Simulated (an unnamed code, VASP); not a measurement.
# One calculation of Fe, two programs

```
Fe
1.0
     2.23667    0.00000    0.00000
     0.00000    2.23667    0.00000
     0.00000    0.00000    2.23667
Fe
1
Direct
  0.00000 0.00000 0.00000
```

Alike in both runs: functional PBEsol; k mesh 13 × 13 × 13; occupations fermi-dirac, width 0.1 eV; no spin polarisation.

The unnamed code relaxed the structure, and its values are those at the end. VASP's run is a single point on that final structure, the one shown.

|  | VASP | unnamed code |
| --- | --- | --- |
| version | VASP 6.6.1 | unnamed code |
| potentials or method | VASP PAW PBE potentials, release 64 (Fe) | plane waves (420 eV) with PAW, scalar-relativistic |
| plane-wave cutoff (eV) | 520 | 420 |
| valence electrons in the cell | 8 | 16 |

```tsv
	VASP	unnamed code	unnamed code less VASP
pressure (GPa)	-0.7	0.0	+0.72
```

The two sets of potentials don't hold the same shells in valence. The unnamed code warned: «pseudo_functional_mismatch».

Caveats: the PAW data sets were made with another functional, which shifts forces and pressure a little (VASP); the run has no spin polarisation. Spin polarisation is off, so any magnetic state and its effect on volume and gap are missing.

Run times:

|  | unnamed code | VASP |
| --- | --- | --- |
| wall time | 7.7 s | not given |
| run on | 2 threads | 1 core |
| processor | Intel Xeon Platinum 8175M (Skylake/Cascade Lake) | Intel Xeon 6975P-C |
| launch command | not recorded | `mpirun -np 1 vasp_std > vasp.out` |

Each time is that of a single run on a host shared with other jobs, which can slow it. The unnamed code's time covers its whole relaxation, of 6 steps. The unnamed code was a development build.
